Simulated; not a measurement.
Computed with DFT PBE, scalar-relativistic, plane waves, PAW. Settings: cutoff 420 eV, Γ-centred meshes spaced at most about 0.3 Å⁻¹, and about 0.25 Å⁻¹ or finer for metals (2π included), Gaussian smearing. No spin polarisation.

Formation energies are uncorrected and refer to the elements' standard structures at the same level (F₂ as a molecule).

Temperature and zero-point effects are left out. The comparison covers the computed candidates alone. These runs have no spin–orbit coupling, which can matter for Hf. The cell is a metal run without spin; a magnetic state may lie lower.

A search for Hf₅F gave 5 distinct relaxed structures. Coordination counts Hf atoms around F (those within 1.25 times the shortest such distance or 1.15 times the sum of covalent radii, 1.27 where that leaves under three; a plus sign parts nearer from farther groups; the shortest distance is added where it exceeds 1.18 times the sum of covalent radii). Cells relaxed within their symmetry can be saddle points.

Problem. Which structure of Hf₅F came out lowest?

Solution. The one with space group P-6m2 (No. 187), reached from: MgCd5 type (P-6m2). It has a = 3.180 Å, c = 13.759 Å, 20.1 Å³/atom, no gap on the mesh. Hf on a site of symmetry 3m is surrounded by 3 F at 2.61 Å, 9 Hf at 3.04–3.18 Å and 1 Hf at 3.72 Å; around Hf on a second site of symmetry 3m lie 12 Hf at 3.04–3.18 Å; Hf on a site of symmetry -6m2 has 12 Hf at 3.18 Å; around F lie 6 Hf at 2.61 Å and 6 F at 3.18 Å. Its energy over the elements is −0.47 eV/atom. It lies below the elements, which doesn't yet make it stable against other compounds or structures. An observed structure of this formula, if there is one, may be missing.

```cif
data_structure
_symmetry_space_group_name_H-M 'P-6m2'
_symmetry_Int_Tables_number 187
_cell_length_a 3.1803
_cell_length_b 3.1803
_cell_length_c 13.7589
_cell_angle_alpha 90.000
_cell_angle_beta 90.000
_cell_angle_gamma 120.000
_cell_volume 120.52
loop_
_atom_site_label
_atom_site_type_symbol
_atom_site_symmetry_multiplicity
_atom_site_Wyckoff_symbol
_atom_site_fract_x
_atom_site_fract_y
_atom_site_fract_z
_atom_site_occupancy
Hf1 Hf 2 i 0.66667 0.33333 0.86491 1
Hf2 Hf 2 g 0.00000 0.00000 0.68872 1
Hf3 Hf 1 f 0.66667 0.33333 0.50000 1
F1 F 1 a 0.00000 0.00000 0.00000 1
```

Problem. How much higher is the P6/mmm structure with 24.9 Å³/atom and coordination F 6+12 from 3.3 Å (reached from: LaCo5 type (P6/mmm))?

Solution. 1.18 eV/atom. It has no gap on its mesh.

Problem. How much higher is the P6/mmm structure with 21.2 Å³/atom and coordination F 2+12 from 2.8 Å (reached from: random cell)?

Solution. 0.74 eV/atom. It has no gap on its mesh.

Some structure types and database cells were kept out of the candidates from the start, so a known form may be missing.
